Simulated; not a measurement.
# Nb2O5 — field gradients at the nuclei

The cell is a structure deposited in the COD, its atoms then relaxed with PBE in this cell.

Space group C2/c (No. 15); a = 12.7300, b = 4.8800, c = 5.5600 Å, β = 105.05°.

| site | Wyckoff | site symmetry | x | y | z |
| --- | --- | --- | --- | --- | --- |
| Nb | 8f | 1 | 0.6396 | 0.2586 | 0.2479 |
| O5 | 8f | 1 | 0.3922 | 0.9437 | 0.0334 |
| O9 | 8f | 1 | 0.7943 | 0.0723 | 0.3718 |
| O13 | 4e | 2 | 0.5000 | 0.4029 | 0.2500 |

One atom of each set is listed; the run and its k-mesh use a cell of 14 atoms with edges of 6.82, 6.82, 5.56 Å.

The numbers come from a DFT calculation (PBE, plane waves and PAW, with spin–orbit coupling, 420 eV cutoff, Γ-centred 5×5×5 k-points, Fermi–Dirac smearing 0.02 eV).

C_Q = eQV_zz/h, which is 24.18 MHz for Q = 1 b and V_zz = 10²¹ V/m²; η = (V_xx − V_yy)/V_zz.

⁹³Nb: I = 9/2, Q = -320.0 mb; 17O: I = 5/2, Q = -25.58 mb. Quadrupole moments are those of Pyykkö's year-2017 table.

(1) What field gradients does the calculation give at each kind of site?

Answers

(1) 

```tsv
site	atoms	first shell	V_xx, V_yy, V_zz (10²¹ V/m²)	η	C_Q (MHz)
Nb	4	6 O at 1.80–2.22 Å	-1.63, -4.57, 6.20	0.47	-48.0
O5	4	2 Nb at 1.80–2.06 Å, angle 152°	-0.25, -0.99, 1.25	0.59	-0.771
O9	4	3 Nb at 1.95–2.22 Å	1.17, 2.20, -3.38	0.31	2.09
O13	2	2 Nb at 1.91 Å, angle 137°	0.13, 2.01, -2.14	0.88	1.32
```

At this cell the PBE pressure is 5 GPa, so with PBE the cell would grow if it were relaxed.

Timing: the run behind this (14 atoms in its input) needed 53 s (wall time) on 4 threads of Intel Xeon Platinum 8488C (Sapphire Rapids), with a peak memory of 2.4 GiB. Command: `dft run input.yaml --threads 4 --pin off --max-ram 8192MiB --backend cpu --events-out ev --progress --plain --runs-dir out`. The host was shared, so the time is rough. The program was a development build.
